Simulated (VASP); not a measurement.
# Mg2Si in VASP: work function with PBE

Aim: the work function of Mg2Si with PBE.

Everything below comes from runs of VASP 6.6.1. Logs are shortened: lines on timing, memory, paths and dates and some standing lists are left out, and cuts for length are marked.

## (1) The slab as given

The cell holds a slab with vacuum, 9 atoms: a = 4.476 Å, b = 4.476 Å, c = 23.137 Å, α = 90.00°, β = 90.00°, γ = 120.00°.

The cell was built by a generator and needn't be a form met in nature.

## (2) Work function, PBE

File INCAR:

```
SYSTEM = Mg2Si
PREC = Accurate
ENCUT = 520
EDIFF = 1E-6
ISMEAR = 0
SIGMA = 0.03
LREAL = .FALSE.
LASPH = .TRUE.
NELM = 80
ALGO = Fast
ISIF = 2
LWAVE = .FALSE.
LCHARG = .TRUE.
LDIPOL = .TRUE.
IDIPOL = 3
DIPOL = 0.5 0.5 0.500
GGA = PE
LVHAR = .TRUE.
LVACPOTAV = .TRUE.
KPAR = 2
```

File KPOINTS:

```
Automatic mesh
0
G
  7 7 1
  0 0 0
```

File POSCAR:

```
Mg2Si                                   
1.0
    4.4759859000      0.0000000000      0.0000000000
   -2.2379930000      3.8763175000      0.0000000000
    0.0000000000      0.0000000000     23.1365000000
  Mg              Si            
     6     3
Direct
     0.0000000000000000    0.0000000000000000    0.3091593070811577
     0.3333330000000032    0.6666669999999968    0.3817090183652964
     0.6666669999999968    0.3333330000000032    0.4594598002921266
     0.0000000000000000    0.0000000000000000    0.5405401997078734
     0.3333330000000032    0.6666669999999968    0.6182909816347038
     0.6666669999999968    0.3333330000000032    0.6908406929188423
     0.6666669999999968    0.3333330000000032    0.3382479414129491
     0.3333330000000032    0.6666669999999968    0.5000021600000011
     0.0000000000000000    1.0000000000000000    0.6617520585870509
```

Potentials or basis: VASP PAW PBE potentials, release 64 (Mg, Si).

Started as:

```bash
cat potpaw_PBE.64/Mg/POTCAR potpaw_PBE.64/Si/POTCAR > POTCAR
mpirun -np 2 vasp_std > vasp.out
```

OUTCAR:

```text
SYSTEM = Mg2Si
   PREC = Accurate
   ENCUT = 520
   EDIFF = 1E-6
   ISMEAR = 0
   LREAL = .FALSE.
   LASPH = .TRUE.
   NELM = 80
   ISIF = 2
   GGA = PE

 ion  position               nearest neighbor table
   1  0.000  0.000  0.309-   7 2.67   7 2.67   7 2.67   2 3.08   2 3.08   2 3.08
   2  0.333  0.667  0.382-   8 2.74   7 2.77   7 2.77   7 2.77   1 3.08   1 3.08   1 3.08   3 3.15
                             3 3.15   3 3.15
   3  0.667  0.333  0.459-   8 2.75   8 2.75   8 2.75   7 2.80   2 3.15   2 3.15   2 3.15   4 3.19
                             4 3.19   4 3.19
   4  0.000  0.000  0.541-   8 2.75   8 2.75   8 2.75   9 2.80   5 3.15   5 3.15   5 3.15   3 3.19
                             3 3.19   3 3.19
   5  0.333  0.667  0.618-   8 2.74   9 2.77   9 2.77   9 2.77   6 3.08   6 3.08   6 3.08   4 3.15
                             4 3.15   4 3.15
   6  0.667  0.333  0.691-   9 2.67   9 2.67   9 2.67   5 3.08   5 3.08   5 3.08
   7  0.667  0.333  0.338-   1 2.67   1 2.67   1 2.67   2 2.77   2 2.77   2 2.77   3 2.80
   8  0.333  0.667  0.500-   5 2.74   2 2.74   4 2.75   4 2.75   4 2.75   3 2.75   3 2.75   3 2.75

   9  0.000  0.000  0.662-   6 2.67   6 2.67   6 2.67   5 2.77   5 2.77   5 2.77   4 2.80

  LATTYP: Found a hexagonal cell.
 ALAT       =     4.4759859000
 C/A-ratio  =     5.1690287943

  Lattice vectors:

 A1 = (   4.4759859000,   0.0000000000,   0.0000000000)
 A2 = (  -2.2379930000,   3.8763175000,   0.0000000000)
 A3 = (   0.0000000000,   0.0000000000,  23.1365000000)

Analysis of symmetry for initial positions (statically):
=====================================================================
 Subroutine PRICEL returns:
 Original cell was already a primitive cell.

 Routine SETGRP: Setting up the symmetry group for a
 hexagonal supercell.

 Subroutine GETGRP returns: Found 12 space group operations
 (whereof  6 operations were pure point group operations)
 out of a pool of 24 trial point group operations.

The static configuration has the point symmetry C_3v.
 The point group associated with its full space group is D_3d.

Analysis of symmetry for dynamics (positions and initial velocities):
=====================================================================
 Subroutine PRICEL returns:
 Original cell was already a primitive cell.

 Routine SETGRP: Setting up the symmetry group for a
 hexagonal supercell.

 Subroutine GETGRP returns: Found 12 space group operations
 (whereof  6 operations were pure point group operations)
 out of a pool of 24 trial point group operations.

The dynamic configuration has the point symmetry C_3v.
 The point group associated with its full space group is D_3d.

 Subroutine INISYM returns: Found 12 space group operations
 (whereof  6 operations are pure point group operations),
 and found     1 'primitive' translations

----------------------------------------------------------------------------------------

                                     Primitive cell

  volume of cell :     401.4262

  direct lattice vectors                    reciprocal lattice vectors
     4.475985900  0.000000000  0.000000000     0.223414466  0.128988405  0.000000000
    -2.237993000  3.876317500  0.000000000     0.000000000  0.257976804  0.000000000
     0.000000000  0.000000000 23.136500000     0.000000000  0.000000000  0.043221749

  length of vectors
     4.475985900  4.475985928 23.136500000     0.257976806  0.257976804  0.043221749

  position of ions in fractional coordinates (direct lattice)
     0.000000000  0.000000000  0.309159307
     0.333333000  0.666667000  0.381709018
     0.666667000  0.333333000  0.459459800
     0.000000000  0.000000000  0.540540200
     0.333333000  0.666667000  0.618290982
     0.666667000  0.333333000  0.690840693
     0.666667000  0.333333000  0.338247941
     0.333333000  0.666667000  0.500002160
     0.000000000  0.000000000  0.661752059

  ion indices of the primitive-cell ions
   primitive index   ion index
                 1           1
                 2           2
                 3           3
                 4           4
                 5           5
                 6           6
                 7           7
                 8           8
                 9           9

----------------------------------------------------------------------------------------

 KPOINTS: Automatic mesh

Automatic generation of k-mesh.
 Grid dimensions read from file:
 generate k-points for:    7    7    1

 Generating k-lattice:

  Cartesian coordinates                     Fractional coordinates (reciprocal lattice)
     0.031916352  0.018426915  0.000000000     0.142857143 -0.000000000  0.000000000
     0.000000000  0.036853829  0.000000000     0.000000000  0.142857143  0.000000000
     0.000000000  0.000000000  0.043221749     0.000000000  0.000000000  1.000000000

  Length of vectors
     0.036853829  0.036853829  0.043221749

  Shift w.r.t. Gamma in fractional coordinates (k-lattice)
     0.000000000  0.000000000  0.000000000

 Subroutine IBZKPT returns following result:
 ===========================================

 Found      8 irreducible k-points:

 Following reciprocal coordinates:
            Coordinates               Weight
  0.000000  0.000000  0.000000      1.000000
  0.142857  0.000000  0.000000      6.000000
  0.285714  0.000000  0.000000      6.000000
  0.428571  0.000000  0.000000      6.000000
  0.142857  0.142857  0.000000      6.000000
  0.285714  0.142857  0.000000     12.000000
  0.428571  0.142857  0.000000      6.000000
  0.285714  0.285714  0.000000      6.000000
   k-points           NKPTS =      8   k-points in BZ     NKDIM =      8   number of bands    NBANDS=     17
   number of dos      NEDOS =    301   number of ions     NIONS =      9
   total plane-waves  NPLWV = 233280
   dimension x,y,z NGX =    36 NGY =   36 NGZ =  180
   dimension x,y,z NGXF=    72 NGYF=   72 NGZF=  360
   ions per type =               6   3
   NGX,Y,Z   is equivalent  to a cutoff of  13.37, 13.37, 12.93 a.u.
   NGXF,Y,Z  is equivalent  to a cutoff of  26.74, 26.74, 25.87 a.u.
 SYSTEM =  Mg2Si
   PREC   = accura    normal or accurate (medium, high low for compatibility)
   ISTART =      0    job   : 0-new  1-cont  2-samecut
   ICHARG =      2    charge: 1-file 2-atom 10-const
   ISPIN  =      1    spin polarized calculation?
   LNONCOLLINEAR =      F non collinear calculations
   LSORBIT =      F    spin-orbit coupling
   LASPH  =      T    aspherical Exc in radial PAW
   ENCUT  =  520.0 eV  38.22 Ry    6.18 a.u.   8.32  8.32 43.02*2*pi/ulx,y,z
   NELM   =     80;   NELMIN=  2; NELMDL= -5     # of ELM steps
   EDIFF  = 0.1E-05   stopping-criterion for ELM
   LREAL  =      F    real-space projection
   EDIFFG = 0.1E-04   stopping-criterion for IOM
   NSW    =      0    number of steps for IOM
   IBRION =     -1    ionic relax: 0-MD 1-quasi-New 2-CG
   NFREE  =      0    steps in history (QN), initial steepest desc. (CG)
   ISIF   =      2    stress and relaxation
   ISYM   =      2    0-nonsym 1-usesym 2-fastsym
   POTIM  = 0.5000    time-step for ionic-motion
   TEBEG  =    0.0;   TEEND  =   0.0 temperature during run
   PSTRESS=    0.0 pullay stress
   NELECT =      24.0000    total number of electrons
   NUPDOWN=      -1.0000    fix difference up-down
   EMIN   =  10.00;   EMAX   =-10.00  energy-range for DOS
   EFERMI =   0.00;   METHOD = LEGACY
   ISMEAR =     0;   SIGMA  =   0.03  broadening in eV -4-tet -1-fermi 0-gaus
   EFERMI_NEDOS =   21; number of points for ismear=-14 and -15
   IALGO  =     68    algorithm
   IMIX   =      4    mixing-type and parameters
     AMIX     =   0.40;   BMIX     =  1.00
     AMIX_MAG =   1.60;   BMIX_MAG =  1.00
  volume/ion in A,a.u.               =      44.60       301.00
  Fermi-wavevector in a.u.,A,eV,Ry     =   0.640143  1.209694  5.575429  0.409782
  Thomas-Fermi vector in A             =   1.706052
   LORBIT       =      0    0 simple, 1 ext, 2 COOP (PROOUT), +10 PAW based schemes
   GGA     = PE    functional components
   LHFCALC =     F    Hartree Fock is set to
   AEXX    =    0.0000 exact exchange contribution
   IVDW    =     0    specifies the selected vdW correction
   LEPSILON=     F    determine dielectric tensor
   LRPA    =     F    only Hartree local field effects (RPA)
 non-spin polarized calculation
 RMM-DIIS sequential band-by-band and
 Gauss-broadening in eV      SIGMA  =   0.03
  energy-cutoff  :      520.00
  volume of cell :      401.43
 maximum number of plane-waves:     10843
 NGX is ok and might be reduce to    36
   NGX = 17   NGY = 17   NGZ = 87

 number of electron      23.9999999 magnetization

 dipolmoment           0.000000      0.000000     -0.000212 electrons x Angstroem

 Free energy of the ion-electron system (eV)
  ---------------------------------------------------
  ext. energy  EPLUGINS =         0.00000000
  ---------------------------------------------------
  free energy    TOTEN  =       -25.43751435 eV

  energy without entropy =      -25.43751435  energy(sigma->0) =      -25.43751435

 E-fermi :   0.1432     XC(G=0):  -4.8536

 val. band max:       -0.0099888326   @ k =   0.0000   0.0000   0.0000
 cond. band min:       0.6147517670   @ k =   0.4286   0.0000   0.0000
 fundamental gap:      0.6247405996
 Fermi energy:         0.1431571640

 k-point     1 :       0.0000    0.0000    0.0000
  band No.  band energies     occupation
      1      -8.8385      2.00000
      2      -8.3785      2.00000
      3      -7.8307      2.00000
      4      -4.0104      2.00000
      5      -2.5094      2.00000
      6      -1.0182      2.00000
[... 9 lines left out ...]
     16       2.6546      0.00000
     17       2.8665      0.00000
[... 121 lines left out ...]
 k-point     8 :       0.2857    0.2857    0.0000
  band No.  band energies     occupation
      1      -7.3212      2.00000
      2      -7.0713      2.00000
      3      -6.9740      2.00000
      4      -3.9745      2.00000
      5      -3.8404      2.00000
      6      -3.6204      2.00000
[... 9 lines left out ...]
     16       2.3962      0.00000
     17       3.7603      0.00000

------------------------ aborting loop because EDIFF is reached ----------------------------------------

  FORCE on cell =-STRESS in cart. coord.  units (eV):
  Direction    XX          YY          ZZ          XY          YZ          ZX
  --------------------------------------------------------------------------------------
  -------------------------------------------------------------------------------------
  Total       -0.3288664     -0.3288664     -0.0648837      0.0000000      0.0000000     -0.0000000
  in kB       -1.3125757     -1.3125757     -0.2589646      0.0000000      0.0000000     -0.0000000
  external PRESSURE =      -0.9613720 kB  Pullay stress =       0.0000000 kB

 VOLUME and BASIS-vectors are now :
 -----------------------------------------------------------------------------
  energy-cutoff  :      520.00
  volume of cell :      401.43
      direct lattice vectors                 reciprocal lattice vectors
     4.475985900  0.000000000  0.000000000     0.223414466  0.128988405  0.000000000
    -2.237993000  3.876317500  0.000000000     0.000000000  0.257976804  0.000000000
     0.000000000  0.000000000 23.136500000     0.000000000  0.000000000  0.043221749

 POSITION                                       TOTAL-FORCE (eV/Angst)
 -----------------------------------------------------------------------------------
      0.00000      0.00000      7.15286        -0.000000     -0.000000      0.002574
     -0.00000      2.58421      8.83141        -0.000000     -0.000000     -0.003258
      2.23800      1.29210     10.63029        -0.000000      0.000000     -0.000703
      0.00000      0.00000     12.50621        -0.000000     -0.000000      0.000703
     -0.00000      2.58421     14.30509         0.000000     -0.000000      0.003258
      2.23800      1.29210     15.98364        -0.000000     -0.000000     -0.002574
      2.23800      1.29210      7.82587        -0.000000      0.000000      0.006212
     -0.00000      2.58421     11.56830         0.000000     -0.000000      0.000000
      0.00000      0.00000     15.31063         0.000000     -0.000000     -0.006212
 -----------------------------------------------------------------------------------
    total drift:                                0.000028     -0.000016     -0.008142

  FREE ENERGIE OF THE ION-ELECTRON SYSTEM (eV)
  ---------------------------------------------------
  free  energy   TOTEN  =       -25.4375143529 eV

  energy  without entropy=      -25.4375143529  energy(sigma->0) =      -25.43751435

 vacuum level on the upper side and lower side of the slab         3.283         3.285
```

It took 55 s on 2 MPI ranks of AMD EPYC 9R45 (Zen 5), shared host; peak memory 0.5 GiB.

What came out:

- Free energy: -25.4375 eV
- Largest force: 0.006 eV/Å
- Band gap on the k mesh: 0.62 eV, indirect (least direct gap 1.30 eV)
- Ionisation potential of the upper face: 3.29 eV

Forces on the atoms (eV/Å):
```
Mg   0.000  0.000  0.003
Mg   0.000  0.000 -0.003
Mg   0.000  0.000 -0.001
Mg   0.000  0.000  0.001
Mg   0.000  0.000  0.003
Mg   0.000  0.000 -0.003
Si   0.000  0.000  0.006
Si   0.000  0.000  0.000
Si   0.000  0.000 -0.006
```

Levels at points of the mesh, in eV from the valence-band top:
```csv
k point,band 10,band 11,band 12,band 13,band 14,band 15
"(0.00, 0.00, 0.00)",-0.26,0.00,0.00,1.30,1.65,2.04
```
